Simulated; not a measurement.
Cu Kα1 powder pattern (kinematic, no thermal factors).
2θ (°) (relative intensity): 27.90 (100), 42.98 (15), 49.35 (50), 57.64 (5), 67.48 (4), 74.03 (15), 79.25 (3), 88.03 (3)

The pattern is computed from a structure relaxed with the program, DFT PBE, scalar-relativistic, plane waves, PAW. No spin polarisation. Its elements are C, Li.

Q: Give the structure.

A: LiC.
Space group P6_3/mmc (No. 194). a = 3.690 Å, b = 3.690 Å, c = 2.793 Å, α = 90.00°, β = 90.00°, γ = 120.00°
| atom | site | symmetry | x | y | z |
| --- | --- | --- | --- | --- | --- |
| Li | 2d | -6m2 | 0.3333 | 0.6667 | 0.7500 |
| C | 2a | -3m. | 0.0000 | 0.0000 | 0.0000 |

A pattern alone doesn't exclude other cells with like lines; this is the one computed.

The cell was found from a structure generator's guess, not taken from experiment.

Wall times with 4 atoms in the input, where recorded: PBE cell relaxation, 33 s; PBE single point, 43 s. They ran on one thread of Arm Neoverse V1. Each time covers all that its run computed. The hosts were shared, so the times are rough. The program was a development build.
